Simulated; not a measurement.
# NaFeAs (P4/nmm): which magnetic order lies lowest, part 2 of 4

Aim: at the geometry relaxed with parallel moments, start NaFeAs (P4/nmm) in several magnetic orders and compare their energies.

DFT PBE, scalar-relativistic, plane waves, PAW. The steps go on from the part before.

### 3 Ferromagnetic, larger cell

The input, input.yaml:

```yaml
crystal:
  lattice:
    - [3.8027297479, 0.0, 0.0]
    - [0.0, 3.8027297479, 0.0]
    - [0.0, 0.0, 15.0311406335]
  atoms:
    - { symbol: Na, position: [0.0, 0.5, 0.1789990881] }
    - { symbol: Na, position: [0.5, 0.0, 0.3210009119] }
    - { symbol: Fe, position: [0.0, 0.0, 0.0], spin: 2.5 }
    - { symbol: Fe, position: [0.5, 0.5, 0.0], spin: 2.5 }
    - { symbol: As, position: [0.5, 0.0, 0.1042364827] }
    - { symbol: As, position: [0.0, 0.5, 0.3957635173] }
    - { symbol: Na, position: [0.0, 0.5, 0.6789990881] }
    - { symbol: Na, position: [0.5, 0.0, 0.8210009119] }
    - { symbol: Fe, position: [0.0, 0.0, 0.5], spin: 2.5 }
    - { symbol: Fe, position: [0.5, 0.5, 0.5], spin: 2.5 }
    - { symbol: As, position: [0.5, 0.0, 0.6042364827] }
    - { symbol: As, position: [0.0, 0.5, 0.8957635173] }
basis:
  ecutwfc: 300
  ecutrho_ratio: 4
kpoints:
  mp_grid: { grid: [4, 4, 1] }
hamiltonian:
  xc: pbe
scf:
  occupations: { method: gaussian, width: 0.05 }
  lower_state_search: "off"
output:
  forces: true
  stress: true
  eigenvalues: true
  populations: true
magnetization:
  spin_polarized: true
```

On the command line:

```sh
$ dft run input.yaml --threads 1 --pin off --max-ram 2560MiB --backend cpu --events-out ev --progress --plain --runs-dir out
```

Standard output:

```text
Warning: basis.ecutwfc = 300 eV is below the records' recommended 420 eV, and the density's cutoff is lower with it unless basis.ecutrho_ratio is high enough to keep the records' density cutoff: compare with a run at a higher cutoff
Warning: basis.ecutrho_ratio = 4 (ecutrho = 1200 eV) is below the records' recommended 1680 eV
Warning: RAYON_NUM_THREADS=1 ignored (pool sized by the plan → 1); use --threads N
Engine: dft, x86_64-unknown-linux-gnu
Pseudopotentials: kind: paw
Pseudopotential: Na, paw, valence charge 9, recommended cutoff 420 eV (normal), Na.paw
Pseudopotential: Fe, paw, valence charge 16, recommended cutoff 420 eV (normal), Fe.paw
Pseudopotential: As, paw, valence charge 15, recommended cutoff 420 eV (normal), As.paw
Functional definition: PBE
  parameter kappa = 0.804
  parameter beta = 0.06672455060314922
  exchange = pbe_x(kappa = kappa, mu = beta*pi^2/3)
  correlation = pbe_c(beta = beta)
Crystal: 12 atoms, lattice volume = 217.362 Å³
Basis set: ecut = 300 eV, 2563 PW (Γ), exchange–correlation on 48×48×180 points (8 copies of the dense FFT grid, shifted against one another)
Bands: 102, of which v1, the nominal top of the filled ones, is band 80 counted from 1 (79 counted from 0)
Symmetry: 32 space group operations
Space group: P4/nmm (ITA 129), of the structure as read, at distance tolerance 6.0e-5 Å
Magnetic group: BNS 129.411 (UNI 1071), of the structure as read, at distance tolerance 6.0e-5 Å
k-points: 6 of 16
Non-local potential: Na, projectors of the file, l = 0: 3, l = 1: 2, l = 2: 1
Non-local potential: Fe, projectors of the file, l = 0: 3, l = 1: 2, l = 2: 3, l = 3: 1
Non-local potential: As, projectors of the file, l = 0: 2, l = 1: 2, l = 2: 3, l = 3: 1
PAW form: soft (Blöchl's): semilocal exchange-correlation on the pseudo side does not see the compensation charge
PAW one-centre angular grid: Na, 110 points (default); XC on 64 Gauss nodes
PAW one-centre angular grid: Fe, 590 points (default); XC on 64 Gauss nodes
PAW one-centre angular grid: As, 590 points (default); XC on 64 Gauss nodes
Initial density: superposition of atomic densities (chi_scale 0.1, normalization cell, long waves kept (reshape's long-wave potential 0.22 eV rms))
Starting moments: Σ|m| = 10 μB on 4 of 12 sites
Initial wavefunctions: pseudopotential atomic-orbital guess
Functional: x = pbe(κ = 0.804, μ = 0.2195149727645171), c = pbe(β = 0.06672455060314922)
SCF iter   1: F=—  HF=-43298.488179 eV  |F-HF|=—  |Δ(HF+E_count)|=         —  Δρ=1.14e-1 (↑3.70e-2 ↓1.14e-1)  dr2=6.51e1  dr2_m=4.35e0  M=4.875 μB ∫|m|=6.490 μB  β_m=0.30  ethr=3.10e-3  ⟨swp⟩=5.1  Hψ=3782  notcnv=0  defer=13
preconditioner: auto → Resta (q_TF=auto, 2.592 Å⁻¹)  ε∞=7.1  [insulator: Δε(μ)=0.073 eV  Ē_g=7.654 eV  σ=0.050 eV  W_gap=0.64  n_scr=68 (ndim 8)  ℏωp=18.8 eV  f_vac=0.017  D(μ)=9.70/eV (n_scr^D=84)  ε∞_Penn≈7.1]
spin=Collinear: Resta preconditioning applied to the charge; magnetization (m = ρ↑ − ρ↓) channel mixes plain (no charge-response kernel on spin).
SCF iter   2: F=—  HF=-43296.250748 eV  |F-HF|=—  |Δ(HF+E_count)|=    2.24e0  Δρ=6.23e-2 (↑5.73e-2 ↓6.23e-2)  dr2=2.74e1  dr2_m=3.26e-1  M=9.000 μB ∫|m|=9.436 μB  β_m=1.00  ethr=3.10e-3  ⟨swp⟩=3.0  Hψ=2528  notcnv=0  defer=148
preconditioner: auto → Kerker (q_TF=auto, 2.592 Å⁻¹)  [metal: Δε(μ)=0.038 eV  Ē_g=7.250 eV  σ=0.050 eV  W_gap=0.39  n_scr=68 (ndim 8)  ℏωp=18.8 eV  f_vac=0.022  D(μ)=11.48/eV (n_scr^D=102)]
spin=Collinear: Kerker preconditioning applied to the charge; magnetization (m = ρ↑ − ρ↓) channel mixes plain (no charge-response kernel on spin).
SCF iter   3: F=—  HF=-43293.685929 eV  |F-HF|=—  |Δ(HF+E_count)|=    2.56e0  Δρ=1.59e-2 (↑1.55e-2 ↓1.59e-2)  dr2=1.70e0  dr2_m=4.67e-2  M=8.526 μB ∫|m|=9.356 μB  β_m=0.30  ethr=3.10e-3  ⟨swp⟩=2.3  Hψ=2199  notcnv=0  defer=152
SCF iter   4: F=—  HF=-43293.246054 eV  |F-HF|=—  |Δ(HF+E_count)|=   4.40e-1  Δρ=1.56e-2 (↑1.56e-2 ↓8.83e-3)  dr2=1.07e0  dr2_m=5.00e-2  M=8.481 μB ∫|m|=9.360 μB  β_m=1.00  ethr=1.06e-3  ⟨swp⟩=2.3  Hψ=2306  notcnv=0  defer=146
SCF iter   5: F=—  HF=-43293.181925 eV  |F-HF|=—  |Δ(HF+E_count)|=   6.41e-2  Δρ=1.39e-2 (↑3.62e-3 ↓1.39e-2)  dr2=6.73e-1  dr2_m=1.20e-1  M=9.115 μB ∫|m|=9.883 μB  β_m=1.00  ethr=6.70e-4  ⟨swp⟩=2.1  Hψ=1454  notcnv=0  defer=146
SCF iter   6: F=—  HF=-43293.121604 eV  |F-HF|=—  |Δ(HF+E_count)|=   6.03e-2  Δρ=3.74e-3 (↑2.27e-3 ↓3.74e-3)  dr2=1.10e-1  dr2_m=1.41e-3  M=9.123 μB ∫|m|=9.935 μB  β_m=1.00  ethr=4.21e-4  ⟨swp⟩=1.9  Hψ=1475  notcnv=0  defer=146
SCF iter   7: F=—  HF=-43293.147690 eV  |F-HF|=—  |Δ(HF+E_count)|=   2.61e-2  Δρ=1.19e-3 (↑1.19e-3 ↓8.68e-4)  dr2=4.21e-3  dr2_m=6.40e-4  M=9.120 μB ∫|m|=9.952 μB  β_m=0.30  ethr=6.88e-5  ⟨swp⟩=2.0  Hψ=1387  notcnv=0  defer=146
Mixer restart at iter 7: flushing history
spin-set hold released at iteration 7 (site moments contracting): the magnetisation degrees of freedom join the quasi-Newton model from the next iteration; the mixer history was flushed
SCF iter   8: F=—  HF=-43293.172662 eV  |F-HF|=—  |Δ(HF+E_count)|=   2.50e-2  Δρ=1.00e-3 (↑1.00e-3 ↓7.91e-4)  dr2=2.85e-3  dr2_m=9.11e-4  M=9.124 μB ∫|m|=9.973 μB  β_m=0.65  ethr=2.63e-6  ⟨swp⟩=2.0  Hψ=2004  notcnv=0  defer=146
SCF iter   9: F=—  HF=-43293.201039 eV  |F-HF|=—  |Δ(HF+E_count)|=   2.84e-2  Δρ=1.46e-3 (↑1.46e-3 ↓4.33e-4)  dr2=6.35e-3  dr2_m=5.68e-4  M=9.125 μB ∫|m|=10.028 μB  β_m=0.62  ethr=1.78e-6  ⟨swp⟩=2.0  Hψ=2101  notcnv=0  defer=146
SCF iter  10: F=—  HF=-43293.200637 eV  |F-HF|=—  |Δ(HF+E_count)|=   4.03e-4  Δρ=9.16e-4 (↑3.64e-4 ↓9.16e-4)  dr2=3.59e-3  dr2_m=1.87e-4  M=9.126 μB ∫|m|=10.040 μB  β_m=0.56  ethr=1.78e-6  ⟨swp⟩=2.0  Hψ=2068  notcnv=0  defer=146
SCF iter  11: F=—  HF=-43293.200460 eV  |F-HF|=—  |Δ(HF+E_count)|=   1.77e-4  Δρ=4.28e-4 (↑1.25e-4 ↓4.28e-4)  dr2=7.23e-4  dr2_m=5.84e-5  M=9.126 μB ∫|m|=10.043 μB  β_m=0.66  ethr=1.78e-6  ⟨swp⟩=2.0  Hψ=1170  notcnv=0  defer=146
SCF iter  12: F=—  HF=-43293.200425 eV  |F-HF|=—  |Δ(HF+E_count)|=   3.51e-5  Δρ=1.04e-4 (↑3.84e-5 ↓1.04e-4)  dr2=4.98e-5  dr2_m=3.47e-6  M=9.126 μB ∫|m|=10.046 μB  β_m=0.72  ethr=4.52e-7  ⟨swp⟩=1.7  Hψ=1219  notcnv=0  defer=146
SCF iter  13: F=—  HF=-43293.200289 eV  |F-HF|=—  |Δ(HF+E_count)|=   1.36e-4  Δρ=1.51e-5 (↑1.40e-5 ↓1.51e-5)  dr2=3.48e-6  dr2_m=2.25e-8  M=9.126 μB ∫|m|=10.047 μB  β_m=0.86  ethr=3.11e-8  ⟨swp⟩=2.0  Hψ=1399  notcnv=0  defer=146
SCF iter  14: F=—  HF=-43293.200290 eV  |F-HF|=—  |Δ(HF+E_count)|=   1.60e-6  Δρ=9.54e-6 (↑6.31e-6 ↓9.54e-6)  dr2=1.39e-6  dr2_m=1.09e-8  M=9.126 μB ∫|m|=10.047 μB  β_m=0.93  ethr=2.17e-9  ⟨swp⟩=2.0  Hψ=1539  notcnv=0  defer=146
SCF iter  15: F=—  HF=-43293.200290 eV  |F-HF|=—  |Δ(HF+E_count)|=   8.73e-8  Δρ=3.70e-6 (↑3.70e-6 ↓2.77e-6)  dr2=4.05e-7  dr2_m=1.45e-9  M=9.126 μB ∫|m|=10.047 μB  β_m=0.97  ethr=8.69e-10  ⟨swp⟩=1.9  Hψ=1198  notcnv=0  defer=146
SCF iter  16: F=—  HF=-43293.200290 eV  |F-HF|=—  |Δ(HF+E_count)|=   4.54e-8  Δρ=3.34e-6 (↑3.34e-6 ↓3.20e-6)  dr2=1.52e-7  dr2_m=4.30e-10  M=9.126 μB ∫|m|=10.047 μB  β_m=0.98  ethr=2.53e-10  ⟨swp⟩=2.0  Hψ=1309  notcnv=0  defer=146
SCF iter  17: F=-43293.200290 eV  HF=-43293.200290 eV  |F-HF|=6.22e-9  |Δ(HF+E_count)|=   1.44e-8  Δρ=1.17e-6 (↑1.17e-6 ↓5.25e-7)  dr2=6.70e-9  dr2_m=3.46e-10  M=9.126 μB ∫|m|=10.047 μB  ethr=6.25e-11  ⟨swp⟩=8.8  Hψ=4085  notcnv=0
SCF 1 converged in 17 iterations: F = -43293.200290 eV  dr2 = 6.70e-9
SCF converged after 17 iterations
Magnetization: 9.1257 μB (84.5628 up, 75.4372 down)
Absolute magnetization: 10.0517 μB (∫|ρ↑−ρ↓|, with the PAW one-centre terms)
Spin contamination: 0.3608 ħ² per cell (⟨S²⟩ above its minimum at these occupations)
Per-site moments (μB) at R_I (Å): [(0.01474138672677617, 1.2021547711184073), (0.014741386726776351, 1.202154771118407), (2.263188776330242, 1.0162939742155646), (2.2631887763302427, 1.0162939742155646), (-0.056482940280435205, 1.0162939742155648), (-0.05648294028043481, 1.016293974215565), (0.014741386726776344, 1.2021547711184073), (0.014741386726776395, 1.2021547711184073), (2.263188776330241, 1.0162939742155643), (2.263188776330241, 1.0162939742155643), (-0.05648294028043536, 1.0162939742155643), (-0.05648294028043461, 1.0162939742155646)]
Free energy (F): -43293.200290 eV
Harris-Foulkes:  -43293.200290 eV  (|F-HF|=6.22e-9)
Internal energy: -43293.187835 eV  (E = F + TS)
E sigma→0 (E₀):  -43293.194062 eV
Entropy (-TS):   -0.012456 eV (-1.038 meV/atom)
Fermi energy:    9.645589 eV
--- Per-component energies (eV) ---
  E_band       = -3050.470587
  E_kinetic    = 2299.957347
  E_local      = -27568.791695  (includes V_loc(G=0)·N_el)
  E_nonlocal   = -1294.039654
  E_hartree    = 12574.818962
  E_xc         = -942.810835
  E_vxc        = -1122.689674  (∫ρ·V_xc dr)
  E_paw        = -13902.469920  (= ΣΔE_a)
  E_vpaw       = -514.545000  (= ΣTr[D̂ρ^β])
  E_aug_tail   = 0.011922  (compensation charges beyond the density's cutoff)
  E_ewald      = -14459.863962
  E_smearing   = -0.012456  (= −TS)
  E_closure    = -0.000000  (closes the sum)
  Σ components = -43293.200290   (vs F -43293.200290, Δ=0.00e0)
--- Forces (eV/Å), atoms counted from 1 ---
  atom   1  Na     0.00000000     0.00000000    -0.00247954
  atom   2  Na     0.00000000     0.00000000     0.00247954
  atom   3  Fe     0.00000000     0.00000000     0.00000000
  atom   4  Fe     0.00000000     0.00000000     0.00000000
  atom   5  As     0.00000000    -0.00000000    -0.03643876
  atom   6  As     0.00000000    -0.00000000     0.03643876
  atom   7  Na     0.00000000     0.00000000    -0.00247954
  atom   8  Na     0.00000000     0.00000000     0.00247954
  atom   9  Fe     0.00000000     0.00000000    -0.00000000
  atom  10  Fe     0.00000000     0.00000000    -0.00000000
  atom  11  As     0.00000000    -0.00000000    -0.03643876
  atom  12  As     0.00000000    -0.00000000     0.03643876
  max |Σ_I F_I| component: 6.94e-18 eV/Å
--- Stress (GPa, compression-positive) ---
        0.242147       0.000000       0.000000
        0.000000       0.242147       0.000000
        0.000000       0.000000      -0.016180
  P = ⅓ Tr σ = 0.1560 GPa (1.560 kbar)
--- Band table (eV; the first three rows and the last of 12) ---
  k-point 0 ↑: bands = ["-78.7109", "-78.7108", "-78.6894", "-78.6890", "-44.8429", "-44.8429", "-44.8376", "-44.8376", "-44.7485", "-44.7485", "-44.7483", "-44.7483", "-44.6260", "-44.6240", "-44.6029", "-44.5973", "-42.6432", "-42.6432", "-42.6392", "-42.6388", "-25.7736", "-25.7726", "-25.7726", "-25.7722", "-25.7664", "-25.7650", "-25.7641", "-25.7640", "-25.7625", "-25.7625", "-25.7624", "-25.7624", "-25.7604", "-25.7604", "-25.7591", "-25.7591", "-25.7466", "-25.7459", "-25.7458", "-25.7457", "-14.5842", "-14.5842", "-14.5802", "-14.5802", "-14.5687", "-14.5651", "-14.5597", "-14.5597", "-14.5594", "-14.5594", "-14.5406", "-14.5383", "-2.3901", "-2.3213", "-1.4803", "-1.3680", "4.2261", "4.7187", "4.7253", "5.0564", "5.8682", "5.8682", "5.9056", "5.9056", "6.3414", "6.3487", "7.3029", "7.3029", "7.3057", "7.3057", "7.4373", "7.8330", "7.8350", "7.8799", "7.9962", "8.0600", "8.0688", "9.0010", "9.0010", "9.0334", "9.0334", "9.1439", "9.1616", "9.5490", "10.8701", "11.2817", "11.2817", "11.4471", "11.4471", "13.0547", "13.2129", "13.6348", "13.9664", "14.1398", "14.4087", "14.7008", "14.7116", "15.0768", "15.7760", "15.7760", "16.7624", "16.7624"]
  k-point 1 ↑: bands = ["-78.7077", "-78.7076", "-78.6926", "-78.6925", "-44.8320", "-44.8316", "-44.8310", "-44.8277", "-44.7628", "-44.7625", "-44.7615", "-44.7613", "-44.6209", "-44.6202", "-44.6043", "-44.6034", "-42.6425", "-42.6425", "-42.6394", "-42.6393", "-25.7734", "-25.7731", "-25.7730", "-25.7724", "-25.7667", "-25.7662", "-25.7659", "-25.7654", "-25.7622", "-25.7618", "-25.7618", "-25.7616", "-25.7612", "-25.7611", "-25.7606", "-25.7603", "-25.7462", "-25.7460", "-25.7460", "-25.7459", "-14.5939", "-14.5929", "-14.5833", "-14.5827", "-14.5798", "-14.5778", "-14.5639", "-14.5620", "-14.5544", "-14.5538", "-14.5384", "-14.5380", "-1.9979", "-1.9408", "-1.2929", "-1.2145", "4.7449", "4.9050", "4.9954", "5.2439", "5.3848", "5.5437", "6.0178", "6.0356", "6.2705", "6.3426", "6.6421", "6.6452", "7.0242", "7.0309", "7.3668", "7.5106", "7.5609", "7.7994", "7.8121", "7.8198", "8.1022", "8.1165", "8.1922", "8.1978", "8.8236", "9.2359", "9.7391", "9.7422", "10.0171", "10.0569", "11.2801", "11.3917", "12.2559", "12.3352", "13.4033", "13.4534", "14.2655", "14.5268", "15.0766", "15.2014", "16.2863", "16.3908", "16.4860", "16.5203", "16.7299", "16.9735"]
  k-point 2 ↑: bands = ["-78.7002", "-78.7002", "-78.7000", "-78.7000", "-44.7969", "-44.7969", "-44.7958", "-44.7958", "-44.7952", "-44.7952", "-44.7942", "-44.7942", "-44.6129", "-44.6129", "-44.6107", "-44.6107", "-42.6407", "-42.6407", "-42.6405", "-42.6405", "-25.7720", "-25.7720", "-25.7716", "-25.7716", "-25.7659", "-25.7659", "-25.7650", "-25.7650", "-25.7628", "-25.7628", "-25.7619", "-25.7619", "-25.7609", "-25.7609", "-25.7602", "-25.7602", "-25.7448", "-25.7448", "-25.7445", "-25.7445", "-14.6005", "-14.6005", "-14.5988", "-14.5988", "-14.5698", "-14.5698", "-14.5686", "-14.5686", "-14.5438", "-14.5438", "-14.5424", "-14.5424", "-1.2875", "-1.2875", "-1.2812", "-1.2812", "4.5821", "4.5821", "4.7359", "4.7359", "5.8102", "5.8102", "5.9729", "5.9729", "6.4589", "6.4589", "6.4687", "6.4687", "7.3074", "7.3074", "7.3488", "7.3488", "7.3503", "7.3503", "7.3610", "7.3610", "7.6118", "7.6118", "7.6374", "7.6374", "8.9462", "8.9462", "9.6561", "9.6561", "10.9435", "10.9435", "10.9516", "10.9516", "11.4666", "11.4666", "13.4737", "13.4737", "14.3870", "14.3870", "15.2342", "15.2342", "15.6126", "15.6126", "16.9105", "16.9105", "17.2565", "17.2565"]
  k-point 5 ↓: bands = ["-76.1033", "-76.1033", "-76.1032", "-76.1032", "-42.6337", "-42.6337", "-42.6337", "-42.6337", "-42.2824", "-42.2824", "-42.2813", "-42.2813", "-42.1735", "-42.1735", "-42.1729", "-42.1729", "-42.1454", "-42.1454", "-42.1442", "-42.1442", "-25.7793", "-25.7793", "-25.7784", "-25.7784", "-25.7772", "-25.7772", "-25.7763", "-25.7763", "-25.7727", "-25.7727", "-25.7710", "-25.7710", "-25.7708", "-25.7708", "-25.7702", "-25.7702", "-25.7575", "-25.7575", "-25.7574", "-25.7574", "-14.5947", "-14.5947", "-14.5947", "-14.5947", "-14.5647", "-14.5647", "-14.5644", "-14.5644", "-14.5447", "-14.5447", "-14.5440", "-14.5440", "-0.7772", "-0.7772", "-0.7752", "-0.7752", "4.9199", "4.9199", "4.9712", "4.9712", "6.5830", "6.5830", "6.7451", "6.7451", "7.1901", "7.1901", "7.2376", "7.2376", "8.3834", "8.3834", "8.4082", "8.4082", "8.4090", "8.4090", "8.4640", "8.4640", "10.0997", "10.0997", "10.1512", "10.1512", "10.3875", "10.3875", "10.3998", "10.3998", "11.0280", "11.0280", "11.2557", "11.2557", "12.9981", "12.9981", "13.4828", "13.4828", "13.5854", "13.5854", "14.6167", "14.6167", "14.9804", "14.9804", "15.3675", "15.3675", "17.7236", "17.7236"]
--- Löwdin populations: 12 sites ---
  site symbol       q [e]    m [muB]
     0     Na      8.4234     0.0261
     1     Na      8.4234     0.0261
     2     Fe     15.5066     2.3106
     3     Fe     15.5066     2.3106
     4     As     15.7976    -0.0380
     5     As     15.7976    -0.0380
     6     Na      8.4234     0.0261
     7     Na      8.4234     0.0261
     8     Fe     15.5066     2.3106
     9     Fe     15.5066     2.3106
    10     As     15.7976    -0.0380
    11     As     15.7976    -0.0380
  spilling = 0.006811 (of n_electrons = 160.000000)
```

Run time: 12 s. Hardware: 1 thread of Intel Xeon Platinum 8488C (Sapphire Rapids), shared host; peak memory 0.57 GiB.

In short: volume 18.113 Å³/atom, pressure 0.16 GPa, no gap, moments in the atoms' spheres Fe 2.26; As -0.06 μB.

(Part 2 of 4 ends here.)
